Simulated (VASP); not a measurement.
# C₃H₆: convergence, nudged elastic band

C₃H₆, molecule in box, 9 atoms in the cell. PBE, nudged elastic band; PAW potentials C, H (PBE set). VASP 6.6.1.

Wanted: barrier within 0.02 eV.

Path: methyl rotation in C3H6_Cs; Moving images: 3.

The series start from Cutoff ENCUT (eV): 400; SCF threshold EDIFF (eV): 1e-5; PREC: Normal; LREAL: no. Each series keeps the choices made before it, and each single choice may use up half of a tolerance. Times cover all steps of a run.

## Cutoff ENCUT (eV)

| Cutoff ENCUT (eV) | Barrier (eV) |
|---|---|
| 350 | 0.086 |
| 400 | 0.085 |
| 450 | 0.085 |
| 500 | 0.085 |
| 550 | 0.085 |
| 600 (reference) | 0.085 |

Chosen: 350, the loosest value from which every tighter one stays within half of the tolerance.

## SCF threshold EDIFF (eV)

| SCF threshold EDIFF (eV) | Barrier (eV) |
|---|---|
| 0.001 | 0.086 |
| 0.0001 | 0.086 |
| 1e-5 | 0.086 |
| 1e-6 (reference) | 0.086 |

Chosen: 0.001.

## PREC

| PREC | Barrier (eV) |
|---|---|
| Normal | 0.086 |
| Accurate | 0.086 |

Chosen: Normal.

## LREAL

| LREAL | Barrier (eV) |
|---|---|
| no | 0.086 |
| Auto | 0.086 |

Chosen: no.

## All choices together

| Input | Barrier (eV) |
|---|---|
| chosen settings | 0.086 |
| reference settings throughout | 0.085 |

The tolerance is met.

## The input

INCAR.step1:
```
PREC = Normal ; ENCUT = 350
EDIFF = 0.001 ; ISMEAR = 0
SIGMA = 0.01 ; ISYM = 0
LREAL = F ; LASPH = T
NELM = 100 ; ALGO = Normal
LWAVE = F ; LCHARG = F
IBRION = 2 ; NSW = 100
ISIF = 2 ; EDIFFG = -0.02
POTIM = 0.5
```

INCAR.step3:
```
PREC = Normal ; ENCUT = 350
EDIFF = 0.001 ; ISMEAR = 0
SIGMA = 0.01 ; ISYM = 0
LREAL = F ; LASPH = T
NELM = 100 ; ALGO = Normal
LWAVE = F ; LCHARG = F
IBRION = 1 ; POTIM = 0.3
NSW = 200 ; EDIFFG = -0.05
SPRING = -5 ; IMAGES = 3
```

KPOINTS:
```
k-points
0
Gamma
  1 1 1
```

00/POSCAR:
```
H2C
1.0
   11.0000000000      0.0000000000      0.0000000000
    0.0000000000     10.5000000000      0.0000000000
    0.0000000000      0.0000000000      9.0000000000
C H
3 6
Direct
    0.6186855894      0.5122014932      0.5001465977
    0.5011704724      0.5446179865      0.5001464032
    0.3976604875      0.4523832498      0.5001465709
    0.6467398481      0.4120349669      0.5001473807
    0.6908831327      0.5837813607      0.5001498091
    0.4768643716      0.6461171249      0.5001490163
    0.4303248102      0.3531668666      0.5001491253
    0.3388489796      0.4659480054      0.5984294161
    0.3388479569      0.4659471529      0.4018645008
```

01/POSCAR:
```
H2C
1.0
   11.0000000000      0.0000000000      0.0000000000
    0.0000000000     10.5000000000      0.0000000000
    0.0000000000      0.0000000000      9.0000000000
C H
3 6
Direct
    0.6190065932      0.5121388952      0.5002158585
    0.5023733417      0.5460404705      0.5002465339
    0.3999855556      0.4546766059      0.5003734831
    0.6469431227      0.4125005873      0.5001688088
    0.6907471138      0.5834890545      0.5002384665
    0.4771558235      0.6466756391      0.5001977228
    0.4192977125      0.3633516896      0.5559785358
    0.3167562794      0.4899217600      0.5553147245
    0.3677601058      0.4274035048      0.3885946865
```

02/POSCAR:
```
H2C
1.0
   11.0000000000      0.0000000000      0.0000000000
    0.0000000000     10.5000000000      0.0000000000
    0.0000000000      0.0000000000      9.0000000000
C H
3 6
Direct
    0.6183231954      0.5120872316      0.5003310157
    0.5009331954      0.5449898031      0.5003310157
    0.3973189227      0.4524659936      0.5003310157
    0.6464931954      0.4129346602      0.5003310157
    0.6900968318      0.5829115174      0.5003310157
    0.4770040136      0.6456506602      0.5003310157
    0.4002333436      0.3912458443      0.5984817183
    0.3098469785      0.5022202825      0.4993427262
    0.3997759717      0.3916922140      0.4015182817
```

03/POSCAR:
```
H2C
1.0
   11.0000000000      0.0000000000      0.0000000000
    0.0000000000     10.5000000000      0.0000000000
    0.0000000000      0.0000000000      9.0000000000
C H
3 6
Direct
    0.6190401767      0.5122572167      0.5003349930
    0.5023582685      0.5459842265      0.5002642368
    0.3998795666      0.4547038781      0.4999329948
    0.6471939593      0.4126930072      0.5003603900
    0.6907150920      0.5836707800      0.5004014561
    0.4770217025      0.6465941488      0.5003411063
    0.3678533667      0.4270754640      0.6115582035
    0.3169652519      0.4898137958      0.4441906796
    0.4189982641      0.3634056897      0.4439447601
```

04/POSCAR:
```
H2C
1.0
   11.0000000000      0.0000000000      0.0000000000
    0.0000000000     10.5000000000      0.0000000000
    0.0000000000      0.0000000000      9.0000000000
C H
3 6
Direct
    0.6187578974      0.5124386492      0.5002902709
    0.5011434072      0.5444972845      0.5002085098
    0.3976562946      0.4521910458      0.5000112317
    0.6472561889      0.4124216410      0.5002463542
    0.6908211739      0.5841472022      0.5004669666
    0.4765927955      0.6459435907      0.5002650313
    0.3387134232      0.4657210518      0.5981688507
    0.3389056748      0.4659030812      0.4017154146
    0.4301787928      0.3529346604      0.4999561904
```

POSCAR.step1:
```
H2C
1.0
   11.0000000000      0.0000000000      0.0000000000
    0.0000000000     10.5000000000      0.0000000000
    0.0000000000      0.0000000000      9.0000000000
C H
3 6
Direct
    0.6183793852      0.5120181711      0.5001476467
    0.5009893852      0.5449207426      0.5001476467
    0.3973751124      0.4523969330      0.5001476467
    0.6465493852      0.4128655997      0.5001476467
    0.6901530215      0.5828424568      0.5001476467
    0.4770602033      0.6455815997      0.5001476467
    0.4303658397      0.3542112187      0.5001476467
    0.3395766579      0.4656807426      0.5979720911
    0.3395766579      0.4656807426      0.4023232023
```

POSCAR.step2:
```
H2C
1.0
   11.0000000000      0.0000000000      0.0000000000
    0.0000000000     10.5000000000      0.0000000000
    0.0000000000      0.0000000000      9.0000000000
C H
3 6
Direct
    0.6182108160      0.5122253527      0.5003310157
    0.5008208160      0.5451279241      0.5003310157
    0.3972065432      0.4526041146      0.5003310157
    0.6463808160      0.4130727813      0.5003310157
    0.6899844523      0.5830496384      0.5003310157
    0.4768916341      0.6457887813      0.5003310157
    0.3399683515      0.4653150953      0.5984817183
    0.3403166129      0.4647712939      0.4015182817
    0.4302456062      0.3542432254      0.4993427262
```

Commands (each step's output is kept before the next begins):
```
cat potpaw_PBE.64/C/POTCAR potpaw_PBE.64/H/POTCAR > POTCAR
cp INCAR.step1 INCAR
cp POSCAR.step1 POSCAR
mpirun -np 2 vasp_gam > vasp.out
cp POSCAR.step2 POSCAR
mpirun -np 2 vasp_gam > vasp.out
# 00 and 04 hold the relaxed ends, the second shifted as a whole so that the mean position stays; the images between are interpolated (pair-distance (IDPP), through a guessed midpoint)
cp INCAR.step3 INCAR
mpirun -np 3 vasp_gam > vasp.out
```

The chosen input took VASP 6.6.1 64 s on 3 cores (AMD EPYC 9R45 (Zen 5)), a shared host.
